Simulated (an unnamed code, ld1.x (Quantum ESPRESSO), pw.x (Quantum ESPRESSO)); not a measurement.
Fe: does the TM potential hold in the solid?

ld1.x (Quantum ESPRESSO) 7.5 input, shortened:

```
&input
   title='Fe', zed=26., rel=1, dft='PBESOL', iswitch=3,
   config='[Ar] 3d7 4s1 4p0'
 /
 &inputp
   pseudotype=2, tm=.true., lloc=0,
   nlcc=.true., new_core_ps=.true., rcore=1.70
 /
3
4P  2  1   0.00   0.00  3.15  3.15  0.0
3D  3  2   7.00   0.00  1.90  1.90  0.0
4S  1  0   1.00   0.00  2.05  2.05  0.0
 &test
   configts(1)='3d7 4s1 4p0'
 /
```

Crystal test: fcc Fe in pw.x 7.5, no spin, 16³ k-points, Fermi–Dirac smearing 0.01 Ry, cutoffs 170/680 Ry. The reference is all-electron LAPW (unnamed code) with the same functional, mesh and smearing; V0 and B0 come from Birch–Murnaghan fits to the pressures at five volumes. Errors are pseudo minus all-electron; Δ is the rms difference of the E(V) curves that follow from these fits, minima aligned, over ±6 % about the mean V0. Mesh and smearing are coarse, so the numbers serve the comparison and aren't converged zero-temperature values; the lattice is a test structure that the element need not adopt. Spin polarisation and strong correlation are left out, which matters for this element.

All-electron: a0 = 3.409 Å (V0 = 9.90 Å³/atom), B0 = 313.5 GPa.

Question: How far does the potential miss the all-electron equation of state?

Answer: mean pressure error (GPa): +20.57. The pressure does not cross zero within the volumes sampled, so no fit is given. The largest radius (3.15 bohr) exceeds half the bond length (2.28 bohr), so the spheres overlap, which is one possible source of error among others. This is a poor potential for the solid.

```tsv
V (Å³/atom)	P all-electron (GPa)	P pseudo (GPa)
9.388	18.85	43.17
9.635	9.09	31.30
9.882	0.60	20.97
10.129	-6.78	11.95
10.376	-13.19	4.03
```

Question: At the middle volume, how do free energy and pressure move when the wave cutoff is lowered (ecutrho kept at four times it)?

Answer:

| cutoff (Ry) | shift of F (meV/atom) | shift of P (GPa) |
| --- | --- | --- |
| 76 | +65.4 | -8.42 |
| 102 | +24.4 | -0.42 |
| 136 | +4.4 | -0.50 |

Input at the middle volume:

```
&control
  calculation='scf', prefix='x', pseudo_dir='./', outdir='./tmp', tstress=.true., disk_io='none'
/
&system
  ibrav=0, nat=1, ntyp=1, ecutwfc=170, ecutrho=680, nbnd=11,
  occupations='smearing', smearing='fd', degauss=0.01
/
&electrons
  conv_thr=1e-09, mixing_beta=0.4, electron_maxstep=70
/
ATOMIC_SPECIES
Fe 1.0 Fe.UPF
CELL_PARAMETERS angstrom
  0.00000000 1.70322341 1.70322341
  1.70322341 0.00000000 1.70322341
  1.70322341 1.70322341 0.00000000
ATOMIC_POSITIONS crystal
Fe 0.0000 0.0000 0.0000
K_POINTS automatic
16 16 16 0 0 0
```

```bash
pw.x < Fe.scf.in > Fe.scf.out
```

Lines of the output:

```
Message from routine setup:
     using ibrav=0 with symmetry is DISCOURAGED, use correct ibrav instead
     lattice parameter (alat)  =       4.5518  a.u.
     unit-cell volume          =      66.6870 (a.u.)^3
     number of electrons       =         8.00
     number of Kohn-Sham states=           11
     kinetic-energy cutoff     =     170.0000  Ry
     charge density cutoff     =     680.0000  Ry
     scf convergence threshold =      1.0E-09
     Exchange-correlation= PBESOL
     number of k points=   145  Fermi-Dirac smearing, width (Ry)=  0.0100
     iteration #  1     ecut=   170.00 Ry     beta= 0.40
     total energy              =     -46.32354004 Ry
     estimated scf accuracy    <       0.31733782 Ry
     iteration #  2     ecut=   170.00 Ry     beta= 0.40
     total energy              =     -46.38411538 Ry
     estimated scf accuracy    <       0.00037683 Ry
     iteration #  3     ecut=   170.00 Ry     beta= 0.40
     total energy              =     -46.38434959 Ry
     estimated scf accuracy    <       0.00009388 Ry
     iteration #  4     ecut=   170.00 Ry     beta= 0.40
     total energy              =     -46.38435141 Ry
     estimated scf accuracy    <       0.00000497 Ry
     iteration #  5     ecut=   170.00 Ry     beta= 0.40
     total energy              =     -46.38435167 Ry
     estimated scf accuracy    <       0.00000003 Ry
     iteration #  6     ecut=   170.00 Ry     beta= 0.40
     total energy              =     -46.38435168 Ry
     estimated scf accuracy    <          4.0E-09 Ry
     iteration #  7     ecut=   170.00 Ry     beta= 0.40
     the Fermi energy is    16.2644 ev
!    total energy              =     -46.38435168 Ry
     estimated scf accuracy    <          2.4E-10 Ry
     smearing contrib. (-TS)   =      -0.00690082 Ry
     The total energy is F=E-TS. E is the sum of the following terms:
     one-electron contribution =       9.56969185 Ry
     hartree contribution      =       5.51719336 Ry
     xc contribution           =     -15.88103540 Ry
     ewald contribution        =     -45.58330066 Ry
     convergence has been achieved in   7 iterations
          total   stress  (Ry/bohr**3)                   (kbar)     P=      209.68
     Message from routine punch:
     Nothing written, as per user request (disk_io='none')
```

The run at the middle volume (145 k-points, 7 iterations) took about 42 s on one core of a shared host (Neoverse-V1, 64 threads, 251 GiB, load 37).
